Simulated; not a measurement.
## MgCdSe₂: relaxed-ion elastic tensor

Computed with an electronic-structure code, DFT PBE, scalar-relativistic, plane waves, PAW. Plane waves to 420 eV; Γ-centred k mesh 6×6×4; fixed occupations. No spin polarisation.

Equilibrium structure at this level:
```
Mg Cd Se
1.0
     4.32110    0.00000    0.00000
    -2.16055    3.74218    0.00000
     0.00000    0.00000    7.00892
Mg Cd Se
1 1 2
Direct
  0.33333 0.66667 0.99609
  0.66667 0.33333 0.50263
  0.66667 0.33333 0.88519
  0.33333 0.66667 0.36781
```

It was reached by relaxing an invented guess, and it needn't be the stable form of this composition.

Problem. Give the relaxed-ion elastic constants (GPa, Voigt order xx yy zz yz xz xy, on the Cartesian axes of the cell above).

Solution.
```
66.4 37.1 30.6  0.1  0.0  0.0
37.1 66.4 30.6 -0.1  0.0  0.0
30.6 30.6 72.0  0.0  0.0  0.0
 0.1 -0.1  0.0 13.3  0.0  0.0
 0.0  0.0  0.0  0.0 13.3  0.1
 0.0  0.0  0.0  0.0  0.1 14.7
```

Problem. Is the crystal stable against homogeneous strain?

Solution. Yes: the least eigenvalue of the tensor is 13.3 GPa.

Problem. And the moduli of a polycrystal (Hill averages)?

Solution. B = 45 GPa, G = 15 GPa, E = 41 GPa, ν = 0.35.

The PBE elastic-constant run behind this (4 atoms in its input) took 11 min on one thread of Arm Neoverse V2, with a peak memory of 0.54 GiB. Command: `dft run input.yaml --threads 1 --pin off --max-ram 3072MiB --backend cpu --events-out ev --progress --plain --runs-dir out`. The host was shared with other jobs. The program was a development build.
